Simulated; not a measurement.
All numbers below come from an electronic-structure code, DFT PBE, scalar-relativistic, plane waves, PAW. Settings: cutoff 420 eV, Γ-centred meshes spaced at most about 0.3 Å⁻¹, and about 0.25 Å⁻¹ or finer for metals (2π included), Gaussian smearing. No spin polarisation.

Each guess is relaxed in cell and atoms at zero pressure, on a coarse mesh first where it starts far from rest and then on a converged one. The steps can't lower the symmetry of the start, but it can rise. Energies are static (0 K, no zero-point motion).

Two unrelaxed guesses for Mg2Ge3N:

A.

```
CELL_PARAMETERS angstrom
5.33259 0.00000 0.00000
-2.66630 4.61816 0.00000
0.00000 0.00000 4.37493
ATOMIC_POSITIONS crystal
Mg 0.66667 0.33333 0.29300
Mg 0.33333 0.66667 0.70700
Ge 0.50000 0.00000 0.00000
Ge 0.00000 0.50000 0.00000
Ge 0.50000 0.50000 0.00000
N 0.00000 0.00000 0.50000
```

B.

```
CELL_PARAMETERS angstrom
3.57389 0.00000 0.00000
0.00000 3.57389 0.00000
0.00000 0.00000 7.88815
ATOMIC_POSITIONS crystal
Mg 0.00000 0.50000 0.73650
Mg 0.50000 0.00000 0.26350
Ge 0.50000 0.50000 0.00000
Ge 0.00000 0.50000 0.38350
Ge 0.50000 0.00000 0.61650
N 0.00000 0.00000 0.00000
```

Question: Where do they end, and which end is lower?

Answer: B ends lower, by 0.58 eV/atom. A: P-3m1 at 18.0 Å³/atom → P6/mmm at 19.5 Å³/atom; B: P-4m2 at 16.8 Å³/atom → P-4m2 at 16.8 Å³/atom. The shortest distance is 2.53 Å (Ge–Ge) in the end of A and 2.36 Å (Ge–N) in the end of B. The end of A holds Ge–Ge nets (shortest 2.53 Å); in the end of B the shortest Ge–Ge distance is 2.72 Å, near bonding range too. End of A. Conventional cell: a = 5.058 Å, c = 5.290 Å. Around Mg lie 3 Mg at 2.92 Å, 3 N at 2.92 Å and 6 Ge at 3.02 Å; Ge is surrounded by 4 Ge at 2.53 Å and 4 Mg at 3.02 Å; around N lie 6 Mg at 2.92 Å. End of B. Conventional cell: a = 3.335 Å, c = 9.090 Å. Mg has 2 Ge at 2.64 Å, 2 N at 2.64 Å, 4 Ge at 2.98 Å, 1 Ge at 3.18 Å and 4 Mg at 3.34 Å; Ge on a site of symmetry -4m2 has 4 N at 2.36 Å and 4 Mg at 2.64 Å; N has 4 Ge at 2.36 Å and 4 Mg at 2.64 Å; 1 more site not described.

Ends held by symmetry can be saddle points. Neither end is the lowest form computed: that has space group P-3m1 (No. 164) and lies 27 meV/atom below the better end. Even the lowest of the cells shown lies +0.29 eV/atom against the elements. Some structure types and database cells were kept out of the candidates from the start, so a known form may be missing.
